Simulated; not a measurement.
A first try at a ranking of structure types by relaxed energy of Ir on several prototypes, using the program, Python API.

Script `prototypes_ir.py`:
```python
import dft as az
import numpy as np
import spglib
from tabulate import tabulate

FUNCTIONAL = "PBE"
KSPACING = 0.15
OCCUPATIONS = "fermi_dirac"
WIDTH_EV = 0.05


def fcc(A, a):
    return (
        az.Lattice.fcc(a)
        .space_group(225)
        .atom(A, (0, 0, 0))
        .primitive()
    )


def diamond(a_site, a):
    return (
        az.Lattice.fcc(a)
        .space_group(227, origin_choice=1)
        .atom(a_site, (0, 0, 0))
        .primitive()
    )


def hcp(first, a):
    return (
        az.Lattice.from_parameters(a, a, 1.633 * a, alpha=90, beta=90, gamma=120)
        .space_group(194)
        .atom(first, (1 / 3, 2 / 3, 0.25))
    )


def bcc(first, a):
    return az.Crystal.bcc(first, a=a)


def solve(name, crystal, relax=True):
    calc = (
        crystal.calculation()
        .functional(FUNCTIONAL)
        .basis(18 * az.Ha)
        .kpoints(spacing=KSPACING)
        .occupations(OCCUPATIONS, width=WIDTH_EV)
        .stress()
        .band_table()
    )
    if relax:
        calc = calc.relax(force_tolerance=0.03, max_steps=30, cell=True)
    return calc.run()

def bulk_modulus(name, outcome, step=0.01):
    # B = -V dP/dV from the pressures of two uniformly scaled cells, atoms held at their fractions
    pressure = []
    for factor in (1 - step, 1.0, 1 + step):
        cell = az.Crystal(lattice=az.Lattice.of(outcome.lattice.cell_ang * factor ** (1 / 3)))
        for site in outcome.report["lattice"]["sites"]:
            cell = cell.atom(site["symbol"], site["position_frac"])
        pressure.append(np.trace(solve(name, cell, relax=False).report["stress_gpa"]) / 3)
    slope, bend = (pressure[0] - pressure[2]) / (2 * step), abs(pressure[0] + pressure[2] - 2 * pressure[1])
    # a jump of mesh or basis between the cells shows as a kink: no modulus then
    return float(slope) if bend < 12 * step**2 * abs(slope) + 0.15 and abs(pressure[1]) < 1.5 else float("nan")

def relaxed_twice(name, crystal):
    # the second pass draws mesh and plane waves anew for the relaxed cell
    first = solve(name, crystal)
    again = az.Crystal(lattice=az.Lattice(first.lattice.cell_ang))
    for site in first.report["lattice"]["sites"]:
        again = again.atom(site["symbol"], site["position_frac"])
    return solve(name, again)


def pressure_gpa(outcome):
    return float(np.trace(outcome.report["stress_gpa"]) / 3)


def space_group(outcome):
    sites = outcome.report["lattice"]["sites"]
    kinds = sorted({site["symbol"] for site in sites})
    cell = (outcome.lattice.cell_ang, [site["position_frac"] for site in sites], [kinds.index(site["symbol"]) for site in sites])
    return spglib.get_spacegroup(cell, symprec=0.01)


def volume_per_atom(outcome):
    return abs(np.linalg.det(outcome.lattice.cell_ang)) / len(outcome.lattice.sites)


def main() -> None:
    phases = {}
    phases["fcc"] = fcc("Ir", 3.83)
    phases["diamond"] = diamond("Ir", 5.27)
    phases["hcp"] = hcp("Ir", 2.71)
    phases["bcc"] = bcc("Ir", 3.04)

    done = {}
    for name, crystal in phases.items():
        try:
            done[name] = relaxed_twice(name, crystal)
        except az.NonConvergedError as error:
            print(name, "did not converge:", str(error)[:120])

    energy = {name: o.report["energy_sigma0_ev"] / len(o.lattice.sites) for name, o in done.items()}
    lowest = min(energy.values())
    rows = [(name, len(o.lattice.sites), 1000 * (energy[name] - lowest), pressure_gpa(o), space_group(o), volume_per_atom(o), bulk_modulus(name, o)) for name, o in done.items()]
    rows.sort(key=lambda row: row[2])
    print(tabulate(rows, headers=["phase", "atoms", "dE (meV/atom)", "P (GPa)", "space group", "V (A^3/atom)", "B (GPa)"], floatfmt=".4f", tablefmt="psql"))


if __name__ == "__main__":
    main()
```

`python prototypes_ir.py` gives:
```text
Traceback (most recent call last):
  File "prototypes_ir.py", line 114, in <module>
    main()
    ~~~~^^
  File "prototypes_ir.py", line 102, in main
    done[name] = relaxed_twice(name, crystal)
                 ~~~~~~~~~~~~~^^^^^^^^^^^^^^^
  File "prototypes_ir.py", line 71, in relaxed_twice
    again = az.Crystal(lattice=az.Lattice(first.lattice.cell_ang))
                               ~~~~~~~~~~^^^^^^^^^^^^^^^^^^^^^^^^
TypeError: Lattice.__init__() takes 1 positional argument but 2 were given
```

Why does it end like this?

The fault: a lattice is made by Lattice.of, not by the class itself. Mended:

```diff
--- before
+++ after
@@ -70,3 +70,3 @@
     first = solve(name, crystal)
-    again = az.Crystal(lattice=az.Lattice(first.lattice.cell_ang))
+    again = az.Crystal(lattice=az.Lattice.of(first.lattice.cell_ang))
     for site in first.report["lattice"]["sites"]:
```

After the fix:

```console
$ python prototypes_ir.py
+---------+---------+-----------------+-----------+----------------+----------------+-----------+
| phase   |   atoms |   dE (meV/atom) |   P (GPa) | space group    |   V (A^3/atom) |   B (GPa) |
|---------+---------+-----------------+-----------+----------------+----------------+-----------|
| fcc     |       1 |          0.0000 |    0.0072 | Fm-3m (225)    |        14.5038 |  347.3833 |
| hcp     |       2 |         67.1060 |   -0.0039 | P6_3/mmc (194) |        14.5624 |  344.4786 |
| bcc     |       1 |        635.8285 |    0.0031 | Im-3m (229)    |        15.0468 |  312.2624 |
| diamond |       2 |       1004.7322 |    0.0051 | Fd-3m (227)    |        21.5692 |  179.3936 |
+---------+---------+-----------------+-----------+----------------+----------------+-----------+
```

Pressure is positive in compression. Spin-orbit coupling, which matters for elements this heavy, is left out. The cells are built on prototypes, so most aren't the phase found in nature. Rows bear the name of their start, and a relaxation keeps or raises the symmetry. Differences under 10 to 15 meV an atom lie within the error of mesh and functional. The whole script took 3.3 min on 1 thread of Arm Neoverse V1 (shared host), peak memory 0.57 GiB.
